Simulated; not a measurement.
## A plane-wave run on YbBrO

The input, for the program (plane waves, PAW):

```yaml
crystal:
  lattice:
    - [3.995211, 0.0, 0.0]
    - [0.0, 3.995211, 0.0]
    - [0.0, 0.0, 6.775337]
  atoms:
    - { symbol: Yb, position: [0.0, 0.5, 0.17] }
    - { symbol: Yb, position: [0.5, 0.0, 0.83] }
    - { symbol: O, position: [0.0, 0.0, 0.0] }
    - { symbol: O, position: [0.5, 0.5, 0.0] }
    - { symbol: Br, position: [0.0, 0.5, 0.63] }
    - { symbol: Br, position: [0.5, 0.0, 0.37] }
kpoints:
  mp_grid: { grid: [6, 6, 4], shift: [0, 0, 0] }
  band_path:
    path:
      - [0.0, 0.0, 0.0]
      - [0.0, 0.5, 0.0]
      - [0.5, 0.5, 0.0]
      - [0.0, 0.0, 0.0]
      - [0.0, 0.0, 0.5]
      - [0.0, 0.5, 0.5]
      - [0.5, 0.5, 0.5]
      - [0.0, 0.0, 0.5]
      - [0.0, 0.5, 0.0]
      - [0.0, 0.5, 0.5]
      - [0.5, 0.5, 0.0]
    npoints: 6
magnetization:
  spin_polarized: false
scf:
  occupations: { method: fermi_dirac, width: 0.0132 }
  lower_state_search: "off"
  max_iter: 200
hamiltonian:
  pseudopotentials: { kind: paw }
  xc: r2scan
basis:
  ecutwfc: 500
  fft_grid_basis: typed
output:
  forces: true
  stress: true
  eigenvalues: true
  bader: true
  populations: true
  elf: true
  write_potential: true
  volumetric_format: npy
  dos:
    e_range: [-12, 8]
    de: 0.05
    projected: { site_lists: { Br: [Br], O: [O], Yb: [Yb] } }
checkpoint:
  read: saved_state
```

The run starts from an earlier solution of this cell. 

Excerpt of what it printed:

```
Yb: projections on atomic orbitals take those of the free atom [Kr 4d10] 4f14 5s2 5p6 5d0 6s2, of charge +0.00 (hamiltonian.pseudopotentials.projection_atoms); the dataset's partial waves leave at most 1.5e-4 of an orbital's norm unspanned inside its sphere
Pseudopotentials: kind: paw
Pseudopotential: Yb, paw, valence charge 24, recommended cutoff 500 eV (meta_gga), Yb.paw
Pseudopotential: O, paw, valence charge 6, recommended cutoff 500 eV (meta_gga), O.paw
Pseudopotential: Br, paw, valence charge 7, recommended cutoff 500 eV (meta_gga), Br.paw
Functional definition: r2SCAN
  exchange = r2scan_x(k0 = k0, k1 = k1, a1 = a1)
  correlation = r2scan_c
Crystal: 6 atoms, lattice volume = 108.146 Å³
Basis set: ecut = 500 eV, 2729 PW (Γ), exchange–correlation on 120×120×200 points (64 copies of the dense FFT grid, shifted against one another)
Bands: 45, of which v1, the nominal top of the filled ones, is band 37 counted from 1 (36 counted from 0)
Symmetry: 16 space group operations
Space group: P4/nmm (ITA 129), of the structure as read, at distance tolerance 4.8e-5 Å
k-points: 30 of 144
Initial density: read from a saved state, or passed on in memory by an earlier SCF of this step, an earlier step, the calling program or the single point that the run made first
Functional: x = r2scan, c = r2scan; τ floored in thin density (d = 2e-4 eV/Å³)
SCF iter   1: F=-34344.7245 eV  Δρ=2.84e-3  dr2=8.02e-3  dr2_τ=1.17e-3
SCF iter   2: F=-34344.7054 eV  Δρ=4.36e-3  dr2=1.68e-2  dr2_τ=3.85e-4  recentre
SCF iter   3: F=-34344.7245 eV  Δρ=2.56e-3  dr2=7.06e-3  dr2_τ=4.31e-4
SCF iter   4: F=-34344.7314 eV  Δρ=7.95e-4  dr2=8.23e-4  dr2_τ=1.06e-4
SCF iter   5: F=-34344.7318 eV  Δρ=2.77e-4  dr2=2.11e-4  dr2_τ=4.12e-6
SCF iter   6: F=-34344.7314 eV  Δρ=6.72e-4  dr2=4.84e-4  dr2_τ=3.06e-6  recentre
SCF iter   7: F=-34344.7319 eV  Δρ=1.17e-4  dr2=5.25e-5  dr2_τ=7.61e-7
SCF iter   8: F=-34344.7320 eV  Δρ=7.55e-5  dr2=1.10e-5  dr2_τ=2.92e-7
SCF iter   9: F=-34344.7320 eV  Δρ=2.01e-5  dr2=9.55e-7  dr2_τ=3.86e-8
SCF iter  10: F=-34344.7320 eV  Δρ=1.37e-5  dr2=2.73e-7  dr2_τ=6.51e-9
SCF iter  11: F=-34344.7320 eV  Δρ=9.47e-6  dr2=6.80e-8  dr2_τ=4.54e-9
SCF iter  12: F=-34344.7320 eV  Δρ=8.11e-6  dr2=7.68e-8  dr2_τ=1.34e-9
Free energy (F): -34344.7320 eV
Harris-Foulkes:  -34344.7320 eV  (|F-HF|=1.05e-7)
Internal energy: -34344.7171 eV  (E = F + TS)
E sigma→0 (E₀):  -34344.7245 eV
Entropy (-TS):   -0.0149 eV (-2.479 meV/atom)
Fermi energy:    9.5767 eV
--- Per-component energies (eV) ---
  E_band       = 19.2972
  E_kinetic    = 1351.1041
  E_local      = -14671.3432  (includes V_loc(G=0)·N_el)
  E_nonlocal   = 1261.8722
  E_hartree    = 6366.0996
  E_xc         = -984.0971
  E_vxc        = -917.8889  (∫ρ·V_xc dr)
  E_paw        = -19547.8765  (= ΣΔE_a)
  E_vpaw       = 209.6124  (= ΣTr[D̂ρ^β])
  E_aug_tail   = 0.0020  (compensation charges beyond the density's cutoff)
  E_vtau       = 53.7636  (kinetic-family band-sum trace: ∫τ·v_τ [+ j·A + Jᵃ·Aᵃ] dr)
  E_ewald      = -8121.7963
  E_core_change = 1.3181  (= ΣΔE_core)
  E_smearing   = -0.0149  (= −TS)
--- Forces (eV/Å), atoms counted from 1 ---
  atom   1  Yb     0.0000     0.0000    -1.2504
  atom   2  Yb     0.0000     0.0000     1.2504
  atom   3  O      0.0000     0.0000     0.0000
  atom   4  O      0.0000     0.0000     0.0000
  atom   5  Br     0.0000     0.0000     0.0803
  atom   6  Br     0.0000     0.0000    -0.0803
--- Stress (GPa, compression-positive) ---
       -4.5783       0.0000       0.0000
        0.0000      -4.5783       0.0000
        0.0000       0.0000       0.4077
  P = ⅓ Tr σ = -2.9163 GPa (-29.163 kbar)
--- Löwdin populations: 6 sites ---
  site symbol       q [e]
     0     Yb     23.3913
     1     Yb     23.3913
     2      O      6.5571
     3      O      6.5571
     4     Br      6.9606
     5     Br      6.9606
  spilling = 0.0025 (of n_electrons = 74.0000)
--- Bader charges: 6 sites ---
  site symbol  charge [e]  shift [e]
     0     Yb      1.9956     0.0006
     1     Yb      1.9956     0.0006
     2      O     -1.2830     0.0006
     3      O     -1.2830     0.0006
     4     Br     -0.7126     0.0000
     5     Br     -0.7126     0.0000
```

Absolute energies hang on the potentials; compare differences alone.

Origin: a known structure type with other elements, at an estimated volume, so it need not be a known compound. Caveats: no spin polarisation, so a magnetic state may lie lower; f levels without a U or exact exchange are poorly placed.

Time and hardware: the run behind this (6 atoms in its input) took 77 s of wall time on one thread (processor not recorded). The program was a development build.
